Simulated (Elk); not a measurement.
A metal with nuclear charge 41.54 (Nb–Mo)

Fractional nuclear charges stand for the mean of neighbouring elements (the virtual-crystal approximation); no such atom exists.

Elk 11.2.3 (with local patches), all-electron APW+lo, LDA, scalar-relativistic bands, R·Kmax = 7.5, lmax = 8, energies extrapolated to zero smearing, Fermi–Dirac smearing of 0.082 eV, spheres of 2.51 bohr, meshes bcc 17×17×17, fcc 16×16×16, hcp 15×15×8; all structures at 16.88 Å³/atom, hcp at c/a = 1.62. For eight real non-magnetic metals such differences agreed with a second LAPW code within 2 meV/atom on the same meshes, but the meshes themselves leave up to 10 meV/atom. N(EF) comes from the interpolated density of states. The volume was set, not relaxed.

(1) Which structure is lowest at this volume?

## Answers

(1) bcc, 526 meV/atom below fcc:

| structure | E − E(bcc, no spin) (meV/atom) | N(EF), interpolated DOS (states/eV/atom) |
| --- | --- | --- |
| bcc | 0.0 | 0.56 |
| fcc | 526.5 | 1.51 |
| hcp | 551.4 | 1.51 |

Time and hardware: 3 timed runs behind this took 22 to 52 s of wall time each, on one thread of Arm Neoverse N1. Launch command: `OMP_NUM_THREADS=1 elk`. The hosts were shared with other jobs, which can slow a run.
